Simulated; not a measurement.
Method: DFT PBE, scalar-relativistic, plane waves, PAW. Cutoff 420 eV, Γ-centred meshes of about 0.25 Å⁻¹ or finer for metals and 0.3 Å⁻¹ for insulators (2π included), Gaussian smearing. No spin polarisation.

All energies are static (0 K, no zero-point motion).

Two forms of ScB2P3 were relaxed alike.

1. Space group P3m1 (No. 156), trigonal, a = 3.256 Å, c = 8.968 Å. Sc is surrounded by 6 P at 2.60–2.70 Å, 1 B at 2.62 Å and 6 Sc at 3.26 Å; around B on its first site lie 4 P at 1.96–2.00 Å and 1 Sc at 2.62 Å; around B on its second site lie 4 P at 1.95–1.99 Å; P on its first site is surrounded by 4 B at 1.96–1.99 Å; P on its second site has 1 B at 1.95 Å and 3 Sc at 2.60 Å; 1 more site not described.

2. Space group Cmc2_1 (No. 36), orthorhombic, a = 10.852 Å, b = 6.200 Å, c = 5.352 Å. Sc has 4 P at 2.53–2.63 Å, 1 P at 2.79 Å and 2 B at 2.87 Å; B is surrounded by 3 P at 1.97–1.98 Å, 1 P at 2.10 Å and 1 Sc at 2.87 Å; P on a site of symmetry m has 2 B at 2.10 Å, 2 Sc at 2.60–2.63 Å and 1 Sc at 2.79 Å; P on a site of symmetry 1 is surrounded by 3 B at 1.97–1.98 Å and 1 Sc at 2.53 Å.

Question: Which form is favoured at zero pressure, and by what margin per atom?

Answer: Cell 1 is lower, by 71 meV/atom. Cell 1 has space group P3m1 (No. 156), 13.7 Å³/atom and no gap on its mesh; cell 2 has Sc and B ordered on wurtzite sites, space group Cmc2_1 (No. 36), 15.0 Å³/atom and no gap. The shortest distance is 1.95 Å (B–P) in cell 1 and 1.97 Å (B–P) in cell 2. The denser one is the lower, and pressure would at first widen the difference. Both come from trial cells of a structure search.

Trial moments fell under 0.15 μB along the way in P3m1 and Cmc2_1; another start might hold them. Cell 1 has imaginary phonons (to 54i cm⁻¹ on its k mesh, which matters in a metal), so it may be a saddle point. A kick in its own cell came back all the same. With atoms moved at random, cell 2 came back.

Wall-clock times, where recorded: PBE single point (2 runs, 6 to 12 atoms), 6.6 to 32 s each on one thread; PBE cell relaxation (2 runs, 6 to 12 atoms), 30 s to 2.2 min each on one thread; PBE phonon run, 5.1 min on 3 threads. They ran on Intel Xeon 6975P-C (Granite Rapids). Launch command of the longest: `dft run input.yaml --threads 3 --pin off --max-ram 7680MiB --backend cpu --events-out ev --progress --plain --runs-dir out`. Each time covers all that its run computed. The hosts were shared, so the times are rough. The program was a development build.
